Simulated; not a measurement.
## Polymorphs of Tb2As2Ir

Theory: DFT PBE, scalar-relativistic, plane waves, PAW, and for the lanthanide a 4f-in-core norm-conserving potential. All cells share a 690 eV cutoff and Γ-centred k meshes spaced at most about 0.3 Å⁻¹ (about 0.25 or finer for metals, 2π included). No spin polarisation.

The zero of energy is the elements' standard structures at the same level; no fitted shifts are applied.

Temperature and zero-point effects are left out. The comparison covers the computed candidates alone. These runs have no spin–orbit coupling, which can matter for Ir. The reference form of As is held partly by dispersion forces, which this level lacks.

Invented guesses were relaxed alike, and ends that match in structure were merged. ΔE counts from the first row. Coordination counts As atoms around Ir and Tb (those within 1.25 times the shortest such distance or 1.15 times the sum of covalent radii, 1.27 where that leaves under three; a plus sign parts nearer from farther groups; the shortest distance is added where it exceeds 1.18 times the sum of covalent radii; a slash parts the counts of unlike sites). The ends were matched against large subsets of the Crystallography Open Database and the Materials Project, so a missing match doesn't prove that a structure is unreported.

| # | reached from | type and space group | atoms | Å³/atom | coordination | ΔE (meV/atom) | gap on mesh (eV) | in databases |
| --- | --- | --- | --- | --- | --- | --- | --- | --- |
| 1 | DyGe2Pd2 type (I4/mmm) | I4/mmm (No. 139) | 5 | 22.0 | Tb 4, Ir 8 from 4.5 Å | 0 | 0.00 | no match |
| 2 | random cell | P4/mmm (No. 123) | 5 | 22.3 | Tb 1+4, Ir 4 | 120 | 0.00 | no match |
| 3 | random cell | P-6m2 (No. 187) | 5 | 26.1 | Tb 2/6 from 3.7 Å, Ir 6 | 1899 | 0.00 | no match |

The lowest: Space group I4/mmm (No. 139), tetragonal, a = 3.675 Å, c = 16.278 Å. Tb has 4 As at 3.04 Å, 4 Ir at 3.08 Å, 1 Tb at 3.29 Å and 4 Tb at 3.67 Å; As has 4 As at 2.60 Å and 4 Tb at 3.04 Å; Ir has 8 Tb at 3.08 Å and 4 Ir at 3.67 Å. Its energy over the elements is −0.65 eV/atom. Whether it is stable depends on the other phases of the system, which aren't compared here. An observed structure of this formula, if there is one, may be missing.

```
Tb As Ir
1.0
    -1.83729    1.83729    8.13901
     1.83729   -1.83729    8.13901
     1.83729    1.83729   -8.13901
Tb As Ir
2 2 1
Direct
  0.60114 0.60114 0.00000
  0.39886 0.39886 0.00000
  0.25000 0.75000 0.50000
  0.75000 0.25000 0.50000
  0.00000 0.00000 0.00000
```

The second: Space group P4/mmm (No. 123), tetragonal, a = 3.591 Å, c = 8.633 Å. Tb has 1 As at 2.70 Å and 4 As at 3.01 Å; As on its first site is surrounded by 4 Ir at 2.54 Å and 2 Tb at 2.70 Å; As on its second site has 8 Tb at 3.01 Å and 4 As at 3.59 Å; Ir has 4 As at 2.54 Å. Counting As atoms around Ir and Tb, the first has Tb 4, Ir 8 from 4.5 Å and the second has Tb 1+4, Ir 4. The first holds As–As nets (shortest 2.60 Å); in the second the shortest As–As distance is 3.59 Å. Cells relaxed within their symmetry can be saddle points. Some types were kept out of the candidates beforehand, so the set may lack a known form.

The lanthanide is trivalent by construction, without f bands, f moments or other valences. The reference runs of the other elements, and any phases without the lanthanide, used 420 eV, which shifts energies against them by under 10 meV/atom. The lanthanide's reference is the lowest of its hcp, dhcp and fcc cells.
